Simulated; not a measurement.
# AgBr: stress in a strained cell

AgBr is deformed so: equal xy, yz and zx engineering shear strains of -3 %. What stress and forces result, by LAPW, PAW and all-electron datasets made for the crystal?

Method: DFT PBE, scalar-relativistic.

2 further runs of the same task are left out: 1 that didn't finish, 1 set aside as unsound or not needed.

### Step 1. The starting structure

Symmetry: Fm-3m, No. 225, cubic system. Conventional cell: a = 5.841 Å, b = 5.841 Å, c = 5.841 Å, α = 90.00°, β = 90.00°, γ = 90.00°. Ag (site symmetry m-3m) has 6 Br at 2.92 Å as nearest neighbours. Around Br (site symmetry m-3m) lie 6 Ag at 2.92 Å.

As a file:

```cif
data_structure
_symmetry_space_group_name_H-M 'Fm-3m'
_symmetry_Int_Tables_number 225
_cell_length_a 5.8409
_cell_length_b 5.8409
_cell_length_c 5.8409
_cell_angle_alpha 90.000
_cell_angle_beta 90.000
_cell_angle_gamma 90.000
_cell_volume 199.27
loop_
_atom_site_label
_atom_site_type_symbol
_atom_site_symmetry_multiplicity
_atom_site_Wyckoff_symbol
_atom_site_fract_x
_atom_site_fract_y
_atom_site_fract_z
_atom_site_occupancy
Ag1 Ag 4 a 0.00000 0.00000 0.00000 1
Br1 Br 4 b 0.50000 0.00000 0.00000 1
```

The file gives the conventional cell by its symmetry; the runs use the cell typed in the input.

Atoms are numbered in the order of the input: Ag1, Br2.

### Step 2. After the deformation

Space group Fm-3m before, R-3m after.

### Step 3. All-electron LAPW

Input file input.yaml:

```yaml
crystal:
  lattice:
    - [-0.0876134384, 2.8766412275, 2.8766412275]
    - [2.8766412275, -0.0876134384, 2.8766412275]
    - [2.8766412275, 2.8766412275, -0.0876134384]
  atoms:
    - { symbol: Ag, position: [0.0, 0.0, 0.0] }
    - { symbol: Br, position: [0.5, 0.5, 0.5] }
kpoints:
  mp_grid: { grid: [13, 13, 13] }
scf:
  occupations: { method: fermi_dirac, width: 0.03 }
hamiltonian:
  xc: pbe
  pseudopotentials: { kind: all_electron, lapw: { basis_error: 0.00025 } }
output:
  forces: true
  stress: true
  eigenvalues: true
```

The run is started by

```sh
$ dft run input.yaml --threads 1 --pin off --max-ram 2048MiB --backend cpu --events-out ev --progress --plain --runs-dir out
```

The log of the run (excerpt; [...] marks lines left out):

```text
LAPW: plane waves up to 7.935 Å⁻¹, error target 2.5e-4 eV per atom; small_component_spin mean_spin; Br in spheres of 1.383 Å, 25 of its electrons in bands, Dirac shells []; Ag in spheres of 1.538 Å, 19 of its electrons in bands, Dirac shells []
[...]
Pseudopotentials: kind: all_electron
Pseudopotential: Ag, LAPW, valence charge 19, Koelling and Harmon's equation, gaussian nucleus
Pseudopotential: Br, LAPW, valence charge 25, Koelling and Harmon's equation, gaussian nucleus
Functional definition: PBE
[...]
Crystal: 2 atoms, lattice volume = 49.783 Å³
Basis set: ecut = 239.88503987386747 eV, 423 PW (Γ), exchange–correlation at level 2
Bands: 27, of which v1, the nominal top of the filled ones, is band 22 counted from 1 (21 counted from 0)
Symmetry: 12 space group operations
Space group: R-3m (ITA 166), of the structure as read, at distance tolerance 3.7e-5 Å
k-points: 231 of 2197
[...]
SCF iter   1: F=—  HF=-215582.206745 eV  |F-HF|=—  |Δ(HF+E_count)|=         —  Δρ=1.50e-2  dr2=2.47e-1  ethr=5.60e-4  ⟨swp⟩=2.5  Hψ=39746  notcnv=0
[...]
the basis was enlarged: its passes take 80.5 KiB over the memory plan, 1 of 1 planned eigensolver slots
[...]
SCF iter   7: F=-215582.084220 eV  HF=-215582.084220 eV  |F-HF|=2.66e-8  |Δ(HF+E_count)|=   1.64e-6  Δρ=4.21e-6  dr2=9.51e-9  ethr=2.00e-9  ⟨swp⟩=3.0  Hψ=19231  notcnv=0
[...]
SCF converged after 7 iterations
Free energy (F): -215582.084220 eV
[...]
E sigma→0 (E₀):  -215582.084220 eV
Entropy (-TS):   -0.000000 eV (-0.000 meV/atom)
Fermi energy:    9.521118 eV
[...]
--- Forces (eV/Å), atoms counted from 1 ---
  atom   1  Ag     0.00000000    -0.00000000    -0.00000000
  atom   2  Br    -0.00000000    -0.00000000     0.00000000
[...]
--- Stress (GPa, compression-positive) ---
       -0.005812       0.217499       0.217499
        0.217499      -0.005812       0.217499
        0.217499       0.217499      -0.005812
  P = ⅓ Tr σ = -0.0058 GPa (-0.058 kbar)
--- Band table (eV; the first three rows and the last of 231) ---
  k-point 0: bands = ["-222.5868", "-158.0061", "-158.0061", "-157.9941", "-80.8048", "-51.3006", "-51.3006", "-51.2919", "-51.2919", "-51.2885", "-44.3358", "-44.3318", "-44.3318", "-5.6277", "6.5118", "6.5118", "6.5504", "6.5504", "6.5745", "7.3144", "7.3144", "7.5202", "9.8099", [...]
[...]
```

It took 65 s on 1 thread of Arm Neoverse V1, shared host; peak memory 0.94 GiB.

Read from it: pressure -0.01 GPa; gap on the k mesh 0.68 eV (an odd mesh misses the zone boundary).

### Step 4. PAW with frozen cores

input.yaml, as its differences from that of step 3:

```diff
@@ -14,3 +14,3 @@
   xc: pbe
-  pseudopotentials: { kind: all_electron, lapw: { basis_error: 0.00025 } }
+  pseudopotentials: { kind: paw }
 output:
@@ -19 +19,2 @@
   eigenvalues: true
+  efg: { contact_densities: true }
```

The run is started by

```sh
$ dft run input.yaml --threads 1 --pin off --max-ram 2048MiB --backend cpu --events-out ev --progress --plain --runs-dir out
```

The log of the run (excerpt; [...] marks lines left out):

```text
Ag: output.efg is read without spin–orbit coupling, which moves field gradients at and beside such atoms by some per cent and up to a factor of two; PAW files take it under magnetization.noncollinear and magnetization.spin_orbit
[...]
Pseudopotentials: kind: paw
Pseudopotential: Ag, paw, valence charge 19, recommended cutoff 420 eV (normal)
Pseudopotential: Br, paw, valence charge 7, recommended cutoff 420 eV (normal)
[... 1 set-up line as earlier in the session ...]
[...]
Crystal: 2 atoms, lattice volume = 49.783 Å³
Basis set: ecut = 420 eV, 959 PW (Γ), exchange–correlation on 60×60×60 points (8 copies of the dense FFT grid, shifted against one another)
Bands: 17, of which v1, the nominal top of the filled ones, is band 13 counted from 1 (12 counted from 0)
[... 2 set-up lines as earlier in the session ...]
k-points: 231 of 2197
[...]
  atom   1  Ag     0.00000000     0.00000000     0.00000000
  atom   2  Br    -0.00000000    -0.00000000     0.00000000
[...]
--- Stress (GPa, compression-positive) ---
       -0.005130       0.217278       0.217278
        0.217278      -0.005130       0.217278
        0.217278       0.217278      -0.005130
  P = ⅓ Tr σ = -0.0051 GPa (-0.051 kbar)
--- PAW observables at the nuclei: V_zz in 10²¹ V/m², potentials from the cell's mean, atoms counted from 1 ---
  atom   1  Ag V_zz =    +0.591739   η = 0.0000   by run symmetry: allowed
            electrostatic potential = -7475.471818 V   contact ρ = 948349.348192 e/Å³
  atom   2  Br V_zz =    -2.842923   η = 0.0000   by run symmetry: allowed
            electrostatic potential = -4909.250614 V   contact ρ = 293247.340141 e/Å³
--- Band table (eV; the first three rows and the last of 231) ---
  k-point 0: bands = ["-82.5678", "-46.1010", "-46.0967", "-46.0967", "-7.3946", "4.7437", "4.7437", "4.7823", "4.7823", "4.8065", "5.5467", "5.5467", "5.7526", "8.0413", "17.1164", "17.1164", "17.6771"]
[...]
```

Wall time 10 s (1 thread of Arm Neoverse V1, shared host); peak memory 0.46 GiB.

Result: pressure -0.01 GPa; gap on the k mesh 0.68 eV (an odd mesh misses the zone boundary); Vzz Ag1 0.59 (η = 0.00), Br2 -2.84 (η = 0.00) (10²¹ V/m²).

### Step 5. All-electron PAW on datasets made for the crystal

input.yaml, as its differences from that of step 4:

```diff
@@ -14,3 +14,3 @@
   xc: pbe
-  pseudopotentials: { kind: paw }
+  pseudopotentials: { kind: all_electron, datasets: crystal }
 output:
```

The run is started by

```sh
$ dft run input.yaml --threads 1 --pin off --max-ram 2048MiB --backend cpu --events-out ev --progress --plain --runs-dir out
```

The log of the run (excerpt; [...] marks lines left out):

```text
[...]
Ag: output.efg is read without spin–orbit coupling, which moves field gradients at and beside such atoms by some per cent and up to a factor of two; PAW files take it under magnetization.noncollinear and magnetization.spin_orbit
[...]
[... 1 set-up line as earlier in the session ...]
Pseudopotential: Ag, paw, valence charge 19, recommended cutoff 240 eV (normal), Koelling and Harmon's equation, gaussian nucleus
Pseudopotential: Br, paw, valence charge 7, recommended cutoff 240 eV (normal), Koelling and Harmon's equation, gaussian nucleus
[... 1 set-up line as earlier in the session ...]
[...]
Crystal: 2 atoms, lattice volume = 49.783 Å³
Basis set: ecut = 240 eV, 423 PW (Γ), exchange–correlation on 48×48×48 points (8 copies of the dense FFT grid, shifted against one another)
Bands: 13, of which v1, the nominal top of the filled ones, is band 9 counted from 1 (8 counted from 0)
[... 1 set-up line as earlier in the session ...]
[...]
  atom   1  Ag     0.00000000    -0.00000000     0.00000000
  atom   2  Br    -0.00000000     0.00000000     0.00000000
[...]
--- Stress (GPa, compression-positive) ---
       -0.004000       0.217343       0.217343
        0.217343      -0.004000       0.217343
        0.217343       0.217343      -0.004000
  P = ⅓ Tr σ = -0.0040 GPa (-0.040 kbar)
  It holds what live shells' own plane waves past their cutoff add
--- PAW observables at the nuclei: V_zz in 10²¹ V/m², potentials from the cell's mean, atoms counted from 1 ---
  atom   1  Ag V_zz =    +0.588931   η = 0.0000   by run symmetry: allowed
            electrostatic potential = -7475.412187 V   contact ρ = 948351.996962 e/Å³
  atom   2  Br V_zz =    -2.831686   η = 0.0000   by run symmetry: allowed
            electrostatic potential = -4909.159745 V   contact ρ = 293321.531716 e/Å³
--- Band table (eV; the first three rows and the last of 231) ---
  k-point 0: bands = ["-5.6276", "6.5118", "6.5118", "6.5504", "6.5504", "6.5747", "7.3145", "7.3145", "7.5202", "9.8099", "18.8856"]
[...]
```

It took 18 s on 1 thread of Arm Neoverse V1, shared host; peak memory 0.63 GiB.

Read from it: pressure 0.00 GPa; gap on the k mesh 0.68 eV (an odd mesh misses the zone boundary); Vzz Ag1 0.59 (η = 0.00), Br2 -2.83 (η = 0.00) (10²¹ V/m²).

### Step 6. Side by side

Stress (GPa, compression positive):

```tsv
method	xx	yy	zz	yz	xz	xy
LAPW	-0.01	-0.01	-0.01	0.22	0.22	0.22
PAW	-0.01	-0.01	-0.01	0.22	0.22	0.22
crystal datasets	0.00	0.00	0.00	0.22	0.22	0.22
```

| method | pressure (GPa) | gap on the k mesh (eV) | Vzz Ag1 (10²¹ V/m²) | Vzz Br2 (10²¹ V/m²) | SCF cycles, all passes | time |
| --- | --- | --- | --- | --- | --- | --- |
| LAPW | -0.01 | 0.68 | – | – | 7 | 65 s |
| PAW | -0.01 | 0.68 | 0.59 | -2.84 | 6 | 10 s |
| crystal datasets | 0.00 | 0.68 | 0.59 | -2.83 | 7 | 18 s |

### Step 7. Outcome

| quantity | value |
| --- | --- |
| pressure | LAPW -0.01, PAW -0.01, crystal datasets 0.00 GPa |
| largest shear or deviatoric stress (LAPW) | 0.22 GPa |

**Reading.** The largest part of the stress beyond the pressure is 0.22 GPa in size; the atoms are carried along and not relaxed. No run of the undeformed cell stands beside it, so the pressure holds what the given cell had before the change. PAW: stress within 0.01 GPa of LAPW. Crystal datasets: stress within 0.01 GPa of LAPW.
